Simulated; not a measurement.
The calculation used an electronic-structure code, DFT PBE, scalar-relativistic, plane waves, PAW. The final run on the 6-atom cell used 420 eV, a Γ-centred 6×6×10 mesh, 0.10 eV smearing and no spin polarisation.

Energies over the elements count from the elements' standard structures at the same level, with no fitted energy shifts. The references include crystalline Hg.

Question: Propose a candidate for a hexagonal metal made of Hg, K and S, with a formation energy near −0.66 eV/atom and a density near 2.57 g/cm³, in a cell of 6 atoms.

Answer: K3HgS2, space group P6/mmm (No. 191). Around K lie 4 S at 3.14 Å, 2 K at 3.77 Å and 4 K at 4.35 Å; around Hg lie 2 Hg at 3.77 Å (long contacts); S has 6 K at 3.14 Å and 2 S at 3.77 Å.

```cif
data_structure
_symmetry_space_group_name_H-M 'P6/mmm'
_symmetry_Int_Tables_number 191
_cell_length_a 8.6992
_cell_length_b 8.6992
_cell_length_c 3.7722
_cell_angle_alpha 90.000
_cell_angle_beta 90.000
_cell_angle_gamma 120.000
_cell_volume 247.22
loop_
_atom_site_label
_atom_site_type_symbol
_atom_site_symmetry_multiplicity
_atom_site_Wyckoff_symbol
_atom_site_fract_x
_atom_site_fract_y
_atom_site_fract_z
_atom_site_occupancy
K1 K 3 g 0.50000 0.00000 0.50000 1
Hg1 Hg 1 a 0.00000 0.00000 0.00000 1
S1 S 2 c 0.33333 0.66667 0.00000 1
```

* Volume per atom: 41.20 Å³
* Density: 2.57 g/cm³
* Formation energy: −0.66 eV/atom
* Gap on the 6×6×10 mesh of the 6-atom cell: 0 eV (a metal)

It was reached by relaxing an invented guess, and it needn't be the stable form of this composition. Other answers may fit too; this one was computed.

These runs have no spin–orbit coupling, which can matter for Hg. An odd number of electrons in the primitive cell allows no gap without spin; a larger cell or a magnetic state could open one. The reference form of S is held partly by dispersion forces, which this level lacks. Symmetry constrained the relaxation, so the result can be a saddle point.

Wall times with 6 atoms in the input, where recorded: PBE single point, 4.2 s; PBE cell relaxation (3 runs), 26 to 90 s each. They ran on one thread of Intel Xeon Platinum 8259CL (Skylake/Cascade Lake). Launch command: `dft run input.yaml --threads 1 --pin off --max-ram 2048MiB --backend cpu --events-out ev --progress --plain --runs-dir out`. Each time covers all that its run computed. The hosts were shared with other jobs. The program was a development build.
